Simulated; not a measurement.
Method: DFT PBE, scalar-relativistic, plane waves, PAW. All cells share a 420 eV cutoff and Γ-centred k meshes spaced at most about 0.3 Å⁻¹ (about 0.25 or finer for metals, 2π included). No spin polarisation.

These are static total energies at zero pressure.

Two forms of GeAs5 were relaxed alike.

A.

```
Ge As
1.0
     5.18551    0.00000    0.00000
     0.00000    5.18551    0.00000
     0.00000    0.00000    5.20272
Ge As
1 5
Direct
  0.00000 0.00000 0.50000
  0.00000 0.50000 0.50000
  0.50000 0.00000 0.50000
  0.50000 0.50000 0.50000
  0.50000 0.50000 0.00000
  0.00000 0.00000 0.00000
```

B.

```
Ge As
1.0
     0.00000    3.94420    3.94420
     3.94420    0.00000    3.94420
     3.94420    3.94420    0.00000
Ge As
1 5
Cartesian
  0.0000 0.0000 0.0000
  1.9721 1.9721 1.9721
  4.9161 4.9161 4.9161
  4.9161 2.9723 2.9723
  2.9723 2.9723 4.9161
  2.9723 4.9161 2.9723
```

Question: Which would you expect to be lower, and how large is the difference?

Answer: B is lower, by 40 meV/atom. A has space group P4/mmm (No. 123), 23.3 Å³/atom and no gap on its mesh; B has space group F-43m (No. 216), 20.5 Å³/atom and no gap. Counting As atoms around Ge (those within 1.25 times the shortest such distance or 1.15 times the sum of covalent radii, 1.27 where that leaves under three; the shortest distance is added where it exceeds 1.18 times the sum of covalent radii), A has Ge 6 and B has Ge 16 from 3.3 Å. A holds As–As bonds in all directions (shortest 2.59 Å); in B the shortest As–As distance is 2.75 Å, near bonding range too. The denser one is the lower, and pressure would at first widen the difference. Even the lower one lies +0.58 eV/atom against the reference forms of the elements (uncorrected), so neither is stable at this level. In A, around Ge lie 6 As at 2.59–2.60 Å; As on a site of symmetry mmm has 2 As at 2.59 Å and 2 Ge at 2.59 Å; As on a site of symmetry 4/mmm is surrounded by 6 As at 2.59–2.60 Å; 2 more sites not described. In B, around Ge lie 16 As at 3.27–3.42 Å; As on a site of symmetry -43m has 12 As at 3.27 Å and 4 Ge at 3.42 Å; around As on a site of symmetry 3m lie 6 As at 2.75–2.83 Å, 3 As at 3.27 Å and 3 Ge at 3.27 Å. Both come from invented guesses. The lowest form computed isn't among them: it has space group P6/mmm (No. 191), 19.7 Å³/atom and lies 176 meV/atom below the best shown.

In P4/mmm, F-43m an odd number of electrons in the primitive cell allows no gap without spin; a larger cell or a magnetic state could open one. Cells relaxed within their symmetry can be saddle points. Some structure types and database cells were kept out of the candidates from the start, so a known form may be missing.
